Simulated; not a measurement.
Level of theory: DFT PBE, scalar-relativistic, plane waves, PAW. Cutoff 420 eV, Γ-centred meshes of about 0.25 Å⁻¹ or finer for metals and 0.3 Å⁻¹ for insulators (2π included), Gaussian smearing. No spin polarisation.

These are static total energies at zero pressure.

Compare these two cells of Nb₃WC₄, each relaxed at this level.

1.

```
CELL_PARAMETERS angstrom
-2.22629 2.22629 4.45726
2.22629 -2.22629 4.45726
2.22629 2.22629 -4.45726
ATOMIC_POSITIONS crystal
Nb 0.75000 0.25000 0.50000
Nb 0.50000 0.50000 0.00000
Nb 0.25000 0.75000 0.50000
W 0.00000 0.00000 0.00000
C 0.50000 0.00000 0.50000
C 0.75205 0.75205 0.00000
C 0.24795 0.24795 0.00000
C 0.00000 0.50000 0.50000
```

2.

```
CELL_PARAMETERS angstrom
3.15394 0.00000 0.00000
0.00000 3.15394 0.00000
0.00000 0.00000 8.89485
ATOMIC_POSITIONS crystal
Nb 0.00000 0.00000 0.50000
Nb 0.50000 0.50000 0.75126
Nb 0.50000 0.50000 0.24874
W 0.00000 0.00000 0.00000
C 0.00000 0.00000 0.75291
C 0.00000 0.00000 0.24710
C 0.50000 0.50000 0.50000
C 0.50000 0.50000 0.00000
```

Question: Which placement of the atoms is lower in energy, and by how much?

Answer: Cell 1 is lower, by 7 meV/atom. The two share one framework of sites and differ in which element sits where. Cell 1 has Nb and W ordered on rock salt sites, space group I4/mmm (No. 139), 11.0 Å³/atom and no gap on its mesh; cell 2 has Nb and W ordered on rock salt sites, space group P4/mmm (No. 123), 11.1 Å³/atom and no gap. Counting C atoms around Nb and W (those within 1.25 times the shortest such distance or 1.15 times the sum of covalent radii), cell 1 and cell 2 both have Nb 6, W 6. In cell 1, Nb on a site of symmetry -4m2 is surrounded by 6 C at 2.23 Å, 8 Nb at 3.15 Å and 4 W at 3.15 Å; W is surrounded by 6 C at 2.21–2.23 Å and 12 Nb at 3.15 Å; C on a site of symmetry mmm is surrounded by 2 W at 2.23 Å and 4 Nb at 2.23 Å; 2 more sites not described. In cell 2, Nb on a site of symmetry 4/mmm is surrounded by 6 C at 2.23–2.25 Å; W is surrounded by 6 C at 2.20–2.23 Å, 8 Nb at 3.14 Å and 4 W at 3.15 Å; C on a site of symmetry 4mm is surrounded by 1 W at 2.20 Å and 5 Nb at 2.23–2.25 Å; 3 more sites not described. Both come from trial cells of a structure search, whose lowest cell (P6_3/mmc, 11.0 Å³/atom) lies 22 meV/atom below the lower of the two.

The k mesh leaves some 4 meV/atom of noise in the energy of each metallic cell. These runs have no spin–orbit coupling, which can matter for W. Trial moments fell under 0.15 μB along the way in I4/mmm and P4/mmm; another start might hold them. Cells relaxed within their symmetry can be saddle points.

Wall-clock times, where recorded: PBE single point (2 runs, 8 atoms), 19 to 27 s each; PBE cell relaxation (3 runs, 8 to 16 atoms), 62 s to 2.2 min each. They ran on one thread of Arm Neoverse V2. Launch command: `dft run input.yaml --threads 1 --pin off --max-ram 2560MiB --backend cpu --events-out ev --progress --plain --runs-dir out`. This isn't a like-for-like benchmark. The hosts were shared, and the program was a development build.
